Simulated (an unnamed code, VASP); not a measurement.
# Cr in VASP and in the unnamed code

```xyz
1
Lattice="-1.4243 1.4243 1.4243 1.4243 -1.4243 1.4243 1.4243 1.4243 -1.4243" Properties=species:S:1:pos:R:3 pbc="T T T"
Cr    0.0000    0.0000    0.0000
```

Alike in both runs: task single point; functional PBE; k mesh 15 × 15 × 15; occupations methfessel-paxton of order 1, width 0.03 eV; no spin polarisation.

|  | VASP | unnamed code |
| --- | --- | --- |
| version | VASP 6.6.1 | unnamed code |
| potentials or method | VASP PAW PBE potentials, release 64 (Cr_pv) | plane waves (420 eV) with PAW, scalar-relativistic |
| plane-wave cutoff (eV) | 520 | 420 |
| valence electrons in the cell | 12 | 14 |

The unnamed code gave:

* pressure (GPa): -0.3

Task: Which values does VASP return?

Result: Pressure (GPa): -0.9.

With one functional, cell and mesh, what is left measures potentials, basis and numerics. The two sets of potentials don't hold the same shells in valence.

Caveats: the run has no spin polarisation. Spin polarisation is off, so any magnetic state and its effect on volume and gap are missing.

How long it took:

|  | VASP | unnamed code |
| --- | --- | --- |
| wall time | not given | 1.9 s |
| run on | 1 core | 1 thread |
| processor | Intel Xeon 6975P-C | Intel Xeon Platinum 8259CL (Skylake/Cascade Lake) |
| launch command | `mpirun -np 1 vasp_std > vasp.out` | `dft run input.yaml --threads 1 --pin off --max-ram 3584MiB --backend cpu --events-out ev --progress --plain --runs-dir out` |

Each time is that of a single run on a host shared with other jobs, which can slow it. A time includes anything else that the run computed. The unnamed code was a development build.
